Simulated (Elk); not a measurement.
## A metal with nuclear charge 73.29 (Ta–W)

Fractional nuclear charges stand for the mean of neighbouring elements (the virtual-crystal approximation); no such atom exists.

Elk 11.2.3 (with local patches), all-electron APW+lo, PBEsol, scalar-relativistic bands, R·Kmax = 7.5, lmax = 8, energies extrapolated to zero smearing, Fermi–Dirac smearing of 0.082 eV, spheres of 2.55 bohr, meshes bcc 16×16×16, fcc 16×16×16, hcp 15×15×8; all structures at 17.69 Å³/atom, hcp at c/a = 1.62. For eight real non-magnetic metals such differences agreed with a second LAPW code within 2 meV/atom on the same meshes, but the meshes themselves leave up to 10 meV/atom. N(EF) comes from the interpolated density of states. The volume was set, not relaxed.

Task: Which structure is lowest at this volume?

Result: bcc, 385 meV/atom below fcc:

```json
{"structure": "bcc", "E − E(bcc, no spin) (meV/atom)": "0.0", "N(EF), interpolated DOS (states/eV/atom)": "1.11"}
{"structure": "fcc", "E − E(bcc, no spin) (meV/atom)": "385.1", "N(EF), interpolated DOS (states/eV/atom)": "1.13"}
{"structure": "hcp", "E − E(bcc, no spin) (meV/atom)": "484.3", "N(EF), interpolated DOS (states/eV/atom)": "1.37"}
```

Time and hardware: 3 timed runs behind this took 39 s to 1.7 min of wall time each, on one thread of Arm Neoverse N1. Launch command: `OMP_NUM_THREADS=1 elk`. The hosts were shared with other jobs.
